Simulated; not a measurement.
## TlF with and without relativity

```
CELL_PARAMETERS angstrom
0.00000 2.84423 2.84530
2.84239 0.00000 2.84530
2.84239 2.84423 0.00000
ATOMIC_POSITIONS crystal
Tl 0.00000 0.00000 0.00000
F 0.50000 0.50000 0.50000
```

The cell comes from a relaxation on PAW files under the same functional, begun from a database entry that needn't be the ground state.

All-electron LAPW under PBE, with a Γ-centred 9×9×9 k mesh, Fermi–Dirac smearing of 0.02 eV, no spin polarisation. The basis error target is 0.5 meV/atom. The same cell is solved at each level of relativity (Schrödinger's equation, the scalar-relativistic one, Dirac's), and each level may then relax the cell.

The elements are taken as F F2 gas, Tl hcp, each relaxed on PAW files under the same functional and computed by the same method as the compound; zero-point and thermal terms are left out. Formation energies keep the scalar-relativistic cells of compound and elements, so at the other levels neither side is at rest.

```csv
level,P at the cell (GPa),gap (eV),ΔE(formation) at the fixed cells (eV/atom),relaxed V (Å³/atom)
scalar-relativistic,-0.01,2.25,-1.692,23.00
non-relativistic,0.74,0.42,-1.481,?
with spin–orbit coupling,?,2.08,-1.606,22.87
```

Question: What belongs in the row "non-relativistic", column "relaxed V (Å³/atom)"?

Answer: 23.55.

Question: Give the missing entry: row "with spin–orbit coupling", column "P at the cell (GPa)".

Answer: -0.18.

Question: Does scalar relativity shrink or swell this crystal?

Answer: It shrinks it by 2.3 % in volume against the non-relativistic cell.

Question: How do the Löwdin populations move when relativity is switched off?

Answer: Tl 6s 1.80 → 1.63, Tl 6p 0.68 → 0.85 electrons an atom. The projections hold only the shells that the free atoms fill, so charge of other character is partly counted to these shells and partly left out.

Time and hardware: 6 timed runs behind this (inputs of 2 atoms) took 40 s to 12 min of wall time each (median 66 s), on one thread of Arm Neoverse V1. Launch command: `dft run input.yaml --threads 1 --pin off --max-ram 2048MiB --backend cpu --events-out ev --progress --plain --runs-dir out`. The hosts were shared, so the times are rough. The program was a development build.
